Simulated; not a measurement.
The guess for ZrB2 was proposed by analogy with related compounds (I4_1/amd, No. 141). Its size is a guess.

```
Zr B
1.0
    -1.64500    1.64500    5.71500
     1.64500   -1.64500    5.71500
     1.64500    1.64500   -5.71500
Zr B
2 4
Direct
  0.75000 0.25000 0.50000
  0.00000 0.00000 0.00000
  0.33400 0.83400 0.50000
  0.41600 0.41600 0.00000
  0.58400 0.58400 0.00000
  0.16600 0.66600 0.50000
```

All numbers below come from DFT PBE, scalar-relativistic, plane waves, PAW. Cutoff 420 eV, Gaussian smearing, Γ-centred meshes. Cell and atoms relax first on a coarse mesh, the cell is then made exact in the group found at 0.06 to 0.08 Å, and last on a converged mesh; the steps can't lower the symmetry of their start. No spin polarisation.

A guess keeps its type if space group and coordination stay and the shape of the cell changes little (axis ratios within about 15 %, angles within 6°); the volume may change.

Question: Does this structure survive the relaxation?

Answer: It keeps its type. The symmetry stays I4_1/amd (No. 141). The end has the ThSi2 type. The volume per atom stays near 10.3 Å³. The shortest distance goes from 1.89 Å (B–B) to 1.81 Å (B–B). The ratio c/a of the conventional cell changes by a factor of 0.96. Counting neighbours within 15 % of an atom's shortest distance, the start has B 3, Zr 12 and the end B 3, Zr 12.

The last run used a 14×14×14 mesh for its 6-atom cell and Gaussian smearing of 0.10 eV. Symmetry constrained the relaxation, so the result can be a saddle point. Another cell of the same search, in P6/mmm, lies 58 meV/atom lower, so this cell isn't the stable form at this level.

Wall-clock times, where recorded: PBE single point (6 atoms), 20 s; PBE cell relaxation (3 runs, 3 to 6 atoms), 12 s to 1.7 min each. They ran on one thread of Arm Neoverse V2. Launch command: `dft run input.yaml --threads 1 --pin off --max-ram 2560MiB --backend cpu --events-out ev --progress --plain --runs-dir out`. The times give a sense of scale, and aren't a controlled comparison. The hosts were shared, so the times are rough. The program was a development build.
